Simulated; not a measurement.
The system is TiO.

```
CELL_PARAMETERS angstrom
0.00000 2.46929 2.46929
2.46929 0.00000 2.46929
2.46929 2.46929 0.00000
ATOMIC_POSITIONS crystal
Ti 0.00000 0.00000 0.00000
O 0.25000 0.25000 0.25000
```

The cell comes from a database or a generator and needn't be the stable form of this composition.

```yaml
Program: an electronic-structure code
Task: relaxation of cell and atoms
Functional: HSEsol
Potentials_or_basis: built-in PAW
Cutoff: "420 eV (not typed: the program's choice for these potentials)"
k_mesh: 5 × 5 × 5
Occupations: fermi-dirac, width 0.05 eV
Spin: no spin polarisation
```

At the start: volume 15.06 Å³/atom.

Question: How do energy, volume and symmetry change on relaxing?

Answer: It ends after 8 steps and the volume is 11.77 Å³/atom (-21.8 %); space group F-43m (No. 216, to 0.05 Å).

Step by step:
```csv
step,energy change (eV),largest force (eV/Å),volume (Å³)
1,0.0000,0.0000,30.11
2,-0.6191,0.0000,25.92
3,-0.7200,0.0000,22.66
4,-0.7393,0.0000,23.70
5,-0.7398,0.0000,23.60
6,-0.7351,0.0000,23.60
7,-0.7353,0.0000,23.54
8,-0.7353,0.0000,23.54
```

Final structure:
```yaml
crystal:
  lattice:
    - [0.00000, 2.27486, 2.27486]
    - [2.27486, 0.00000, 2.27486]
    - [2.27486, 2.27486, 0.00000]
  atoms:
    - { symbol: Ti, position: [0.00000, 0.00000, 0.00000] }
    - { symbol: O, position: [0.25000, 0.25000, 0.25000] }
```

Caveat: the k mesh is coarse (spacing up to 0.44 Å⁻¹), so the values aren't converged, least of all with exact exchange; the volume moved by over 15 %; the plane-wave basis is chosen anew once the cell has moved, so the energies of steps on either side of that aren't comparable; the pressure holds a Pulay correction of +0.4 GPa for the finite cutoff; the PAW data sets come from PBE, with cores solved anew for the run's functional, which leaves a small shift of forces and pressure.

Cost: the HSEsol cell relaxation behind this (2 atoms in its input) took 89 s on one NVIDIA H100 GPU, with 2 threads of AMD EPYC 7R13 (Zen 3). The host was shared, and the program was a development build.
